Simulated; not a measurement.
## TiS: equation of state with PBE

The system is TiS.

```
CELL_PARAMETERS angstrom
0.00000 2.96096 2.96096
2.96096 0.00000 2.96096
2.96096 2.96096 0.00000
ATOMIC_POSITIONS crystal
Ti 0.00000 0.00000 0.00000
S 0.25000 0.25000 0.25000
```

The cell comes from a database or a generator and needn't be the stable form of this composition.

```
Program             : unnamed code
Task                : equation of state
Functional          : PBE
Potentials or basis : built-in PAW
Cutoff              : 420 eV
Density cutoff      : 1680 eV
k mesh              : 8 × 8 × 8
Occupations         : fermi-dirac, width 0.05 eV
Spin                : no spin polarisation
```

| Quantity | Value |
| --- | --- |
| Equilibrium volume | outside the volumes run |

Energy against volume, from the lowest point:
```tsv
volume (Å³/atom)	energy (meV/atom)
24.402	0.00
24.921	37.94
25.441	77.94
25.960	119.70
26.479	162.96
26.998	207.47
27.517	253.03
```

All runs of the series together: 9.2 s on 2 threads of Arm Neoverse V1 (shared host).
